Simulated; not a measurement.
## NaGaGe2O6 — Ga-71 NMR of the central transition

Cell: a diffraction structure from the COD whose atoms were relaxed with PBE, the cell held.

Space group C2/c (No. 15); a = 9.9279, b = 8.8550, c = 5.4680 Å, β = 107.54°.

```csv
site,Wyckoff,site symmetry,x,y,z
Na,4e,2,0.5000,0.8050,0.7500
Ga,4e,2,0.5000,0.4058,0.7500
Ge,8f,1,0.2893,0.0965,0.7262
O9,8f,1,0.3571,0.2760,0.8152
O13,8f,1,0.1029,0.0826,0.6279
O17,8f,1,0.3659,0.0188,0.5013
```

One atom of each set is listed; the run and its k-mesh use a cell of 20 atoms with edges of 6.65, 6.65, 5.47 Å.

All values are calculated (DFT, r2SCAN, plane waves and PAW, scalar-relativistic, 500 eV cutoff, Γ-centred 3×3×4 k-points, Fermi–Dirac smearing 0.02 eV), not measured.

Ga-71 has I = 3/2 and Q = 107.0 mb (Pyykkö 2018); at 21.1 T its Larmor frequency is ν₀ = 274.7 MHz. Only the quadrupole interaction is simulated: positions count from each site's isotropic chemical shift, and J coupling is left out, as are shift anisotropy and dipolar coupling, which fast spinning averages.

(1) What does the Ga-71 spectrum (fast magic-angle spinning) show for each site?

Results:

(1) 

| site | first shell | C_Q (MHz) | η | P_Q (MHz) | δ_QIS (ppm) | breadth (kHz) |
| --- | --- | --- | --- | --- | --- | --- |
| Ga | 6 O at 1.94–2.09 Å | 3.76 | 0.98 | 4.33 | -6.20 | 3.74 |

δ_QIS = −(ν_Q²/30ν₀²)[I(I+1) − 3/4](1 + η²/3) × 10⁶ ppm with ν_Q = 3|C_Q|/[2I(2I−1)]; it falls as 1/B₀² in ppm, and the breadth as 1/B₀ in kHz.

The largest force is 0.5 eV/Å, so the atoms aren't at the calculated equilibrium and relaxing them would move these values.

The run took 85 s of wall time (85 s of CPU time) and 1.1 GiB at its peak, on 1 thread of Arm Neoverse V1 (aarch64; 8 cores open to the job, memory cap 3.0 GiB, no GPU), a shared host with a load of 0.8 a core.
